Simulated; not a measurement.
## What a trial cell of HfIn₄SiO₆ relaxes into

Level of theory: DFT PBE, scalar-relativistic, plane waves, PAW. Cutoff 420 eV, Gaussian smearing, Γ-centred meshes. Cell and atoms relax first on a coarse mesh, the cell is then made exact in the group found at 0.06 to 0.08 Å, and last on a converged mesh; the steps can't lower the symmetry of their start. No spin polarisation.

This trial cell of HfIn₄SiO₆ was written down by chemical analogy (P312, No. 149). Its size is a guess.

```cif
data_structure
_symmetry_space_group_name_H-M 'P 1'
_symmetry_Int_Tables_number 1
_cell_length_a 5.1000
_cell_length_b 5.1000
_cell_length_c 8.1000
_cell_angle_alpha 90.000
_cell_angle_beta 90.000
_cell_angle_gamma 120.000
_cell_volume 182.46
loop_
_atom_site_label
_atom_site_type_symbol
_atom_site_fract_x
_atom_site_fract_y
_atom_site_fract_z
_atom_site_occupancy
Hf1 Hf 0.66667 0.33333 0.00000 1
In1 In 0.00000 0.00000 0.35000 1
In2 In 0.00000 0.00000 0.65000 1
In3 In 0.33333 0.66667 0.67000 1
In4 In 0.33333 0.66667 0.33000 1
Si1 Si 0.00000 0.00000 0.00000 1
O1 O 0.97333 0.69667 0.86500 1
O2 O 0.30333 0.02667 0.13500 1
O3 O 0.30333 0.27667 0.86500 1
O4 O 0.72333 0.69667 0.13500 1
O5 O 0.72333 0.02667 0.86500 1
O6 O 0.97333 0.27667 0.13500 1
```

Energies over the elements count from the elements' standard structures at the same level (O₂ as a molecule), with no fitted energy shifts.

Question: Which structure results?

Answer: The symmetry stays P312 (No. 149). The volume per atom grows by 39.6 %, from 15.2 to 21.2 Å³. The shortest distance goes from 1.84 Å (Si–O) to 1.83 Å (Si–O). The ratio c/a of the conventional cell changes by a factor of 1.26. Conventional cell: a = 5.277 Å, c = 10.559 Å. Hf is surrounded by 6 O at 2.10 Å and 3 Si at 3.05 Å; around In on its first site lie 3 O at 2.62 Å, 3 In at 3.20 Å and 1 Si at 3.21 Å; In on its second site is surrounded by 3 O at 2.32 Å and 3 In at 3.20 Å; around Si lie 6 O at 1.83 Å, 3 Hf at 3.05 Å and 2 In at 3.21 Å; O has 1 Si at 1.83 Å, 1 Hf at 2.10 Å, 1 In at 2.32 Å, 4 O at 2.47–2.72 Å and 1 In at 2.62 Å.

```
CELL_PARAMETERS angstrom
5.27743 0.00000 0.00000
-2.63872 4.57039 0.00000
0.00000 0.00000 10.55905
ATOMIC_POSITIONS crystal
Hf 0.66667 0.33333 0.00000
In 0.00000 0.00000 0.30446
In 0.00000 0.00000 0.69554
In 0.33333 0.66667 0.78919
In 0.33333 0.66667 0.21081
Si 0.00000 0.00000 0.00000
O 0.97300 0.70496 0.89971
O 0.29504 0.02700 0.10029
O 0.29504 0.26804 0.89971
O 0.73196 0.70496 0.10029
O 0.73196 0.02700 0.89971
O 0.97300 0.26804 0.10029
```

Question: Give its energy and gap.

Answer:

| Property | Result |
| --- | --- |
| Energy over the elements | −1.80 eV/atom |
| Gap on the 6×6×4 mesh of the 12-atom cell | 0.04 eV by band count, less than the smearing, so the run treats it as a metal |

Whether it is stable depends on the other phases of the system, which aren't compared here.

The last run used Gaussian smearing of 0.10 eV. No dispersion correction is applied, so the spacing and binding between layers, chains or molecules are poorly described. Spin–orbit coupling, which can matter for Hf, is left out. A later test with randomly moved atoms came back to the same energy, though modes that don't fit the test's cell weren't probed. Small gaps are read on the mesh alone, and bands can cross between its points.

Cost: 3 of the runs behind this (PBE cell relaxation; inputs of 12 atoms) took 70 s to 8.4 min of wall time each, on one thread of AMD EPYC 7R43 (Zen 3). Launch command: `dft run input.yaml --threads 1 --pin off --max-ram 2816MiB --backend cpu --events-out ev --progress --plain --runs-dir out`. The hosts were shared with other jobs. The program was a development build.
